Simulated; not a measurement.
Theory: DFT PBE, scalar-relativistic, plane waves, PAW. All cells share a 420 eV cutoff and Γ-centred k meshes spaced at most about 0.3 Å⁻¹ (about 0.25 or finer for metals, 2π included). No spin polarisation.

Each guess is relaxed in cell and atoms at zero pressure, on a coarse mesh first where it starts far from rest and then on a converged one. The steps can't lower the symmetry of the start, but it can rise. Energies are static (0 K, no zero-point motion).

Two unrelaxed guesses for Ti3GePt:

A.

```cif
data_structure
_symmetry_space_group_name_H-M 'Pm-3m'
_symmetry_Int_Tables_number 221
_cell_length_a 4.2190
_cell_length_b 4.2190
_cell_length_c 4.2190
_cell_angle_alpha 90.000
_cell_angle_beta 90.000
_cell_angle_gamma 90.000
_cell_volume 75.10
loop_
_atom_site_label
_atom_site_type_symbol
_atom_site_symmetry_multiplicity
_atom_site_Wyckoff_symbol
_atom_site_fract_x
_atom_site_fract_y
_atom_site_fract_z
_atom_site_occupancy
Ti1 Ti 3 c 0.50000 0.00000 0.50000 1
Ge1 Ge 1 a 0.00000 0.00000 0.00000 1
Pt1 Pt 1 b 0.50000 0.50000 0.50000 1
```

B.

```cif
data_structure
_symmetry_space_group_name_H-M 'Pm-3m'
_symmetry_Int_Tables_number 221
_cell_length_a 4.2380
_cell_length_b 4.2380
_cell_length_c 4.2380
_cell_angle_alpha 90.000
_cell_angle_beta 90.000
_cell_angle_gamma 90.000
_cell_volume 76.12
loop_
_atom_site_label
_atom_site_type_symbol
_atom_site_symmetry_multiplicity
_atom_site_Wyckoff_symbol
_atom_site_fract_x
_atom_site_fract_y
_atom_site_fract_z
_atom_site_occupancy
Ti1 Ti 3 c 0.00000 0.50000 0.50000 1
Ge1 Ge 1 b 0.50000 0.50000 0.50000 1
Pt1 Pt 1 a 0.00000 0.00000 0.00000 1
```

**Question.** Do they relax into the same structure? If not, which is lower?

**Answer.** No. A ends lower, by 61 meV/atom. A: Pm-3m at 15.0 Å³/atom → Pm-3m (antiperovskite type) at 21.8 Å³/atom; B: Pm-3m at 15.2 Å³/atom → Pm-3m (antiperovskite type) at 19.6 Å³/atom. Counting Pt or Ti atoms around Ge (for each partner element, those within 1.25 times its shortest distance or 1.15 times the sum of covalent radii, where it is the nearest in units of that sum or under 1.3; the shortest distance is added where it is long for a bond), the end of A has Ge 12 from 3.4 Å and the end of B has Ge 6. End of A. Conventional cell: a = 4.780 Å. Ti has 2 Pt at 2.39 Å, 4 Ge at 3.38 Å and 8 Ti at 3.38 Å; around Ge lie 12 Ti at 3.38 Å; Pt has 6 Ti at 2.39 Å. End of B. Conventional cell: a = 4.611 Å. Around Ti lie 2 Ge at 2.31 Å, 4 Pt at 3.26 Å and 8 Ti at 3.26 Å; around Ge lie 6 Ti at 2.31 Å; around Pt lie 12 Ti at 3.26 Å.

Ends held by symmetry can be saddle points. Even the lowest of the cells shown lies +0.25 eV/atom against the elements. Spin–orbit coupling, which can matter for Pt, is left out. Some types were kept out of the candidates beforehand, so the set may lack a known form.
